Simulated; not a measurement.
One element of this relaxed crystal is hidden as X:

```
cell (Å)
  3.579 0.000 0.000
  0.000 3.579 0.000
  0.000 0.000 3.579
  X 0.0000 0.0000 0.0000
  Zn 0.5000 0.5000 0.5000
```

All-electron LAPW under PBE, scalar-relativistic and without spin polarisation, finds it within 0.02 GPa of zero pressure, with a formation energy of -0.37 eV/atom from the elements, no gap. The structure needn't be the ground state.

Which element is X?

Y, which makes the crystal YZn. Other candidates weren't computed, and some may come near.

Cost: of two timed runs behind this (inputs of 2 atoms), the shorter took 5.1 s of wall time and the longer 32 s, on one thread of Arm Neoverse V1. The hosts were shared with other jobs. The program was a development build.
